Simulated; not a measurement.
CdBr2 (fluorite) was relaxed with 5 functionals, cell and atoms free, the symmetry of the start kept (meshes: PBE 6×6×6, r2SCAN 6×6×6, PBEsol 6×6×6, LDA 6×6×6, HSE06 4×4×4). Note: simulated data, non-magnetic, for a generated structure that need not be the stable one.

The PBEsol result:
```cif
data_structure
_symmetry_space_group_name_H-M 'Fm-3m'
_symmetry_Int_Tables_number 225
_cell_length_a 6.8631
_cell_length_b 6.8631
_cell_length_c 6.8631
_cell_angle_alpha 90.000
_cell_angle_beta 90.000
_cell_angle_gamma 90.000
_cell_volume 323.26
loop_
_atom_site_label
_atom_site_type_symbol
_atom_site_symmetry_multiplicity
_atom_site_Wyckoff_symbol
_atom_site_fract_x
_atom_site_fract_y
_atom_site_fract_z
_atom_site_occupancy
Cd1 Cd 4 a 0.00000 0.00000 0.00000 1
Br1 Br 8 c 0.25000 0.75000 0.75000 1
```

The symmetry is Fm-3m (No. 225, cubic); a = 6.863 Å in the conventional setting, 26.94 Å³ an atom. Around Cd lie 8 Br at 2.97 Å; around Br lie 4 Cd at 2.97 Å.

Question: How does the cell change with PBE?

Answer: a = 7.010 Å; the volume differs by +6.5 % from PBEsol's. Around Cd lie 8 Br at 3.04 Å; around Br lie 4 Cd at 3.04 Å.

Question: How does the cell change with HSE06?

Answer: a = 6.944 Å; the volume differs by +3.6 % from PBEsol's. Cd is surrounded by 8 Br at 3.01 Å; Br is surrounded by 4 Cd at 3.01 Å.

Question: Held at the r2SCAN cell, what mean stress do LDA and PBE find, and does its sign point to their own minimum?

Answer: Yes. LDA -3.33 GPa, and its relaxed volume is -7.2 % from r2SCAN's; PBE +1.24 GPa, and its relaxed volume is +3.0 % from r2SCAN's. Compression counts positive, so a positive stress asks for a larger cell.

Wall time of the runs with 3 atoms in the input: LDA single point, 1.1 s; PBE band structure, 1.9 s; LDA relaxation, 3.5 s; PBEsol relaxation, 3.6 s; PBE relaxation, 5.2 s; r2SCAN relaxation, 7.5 s; HSE06 relaxation, 36 s. They ran on 2 threads of Arm Neoverse V2. Launch command: `dft run input.yaml --threads 2 --pin off --max-ram 2211MiB --backend cpu --events-out ev --progress --plain --runs-dir out`. This isn't a like-for-like benchmark. The hosts were shared, so the times are rough. The program was a development build.
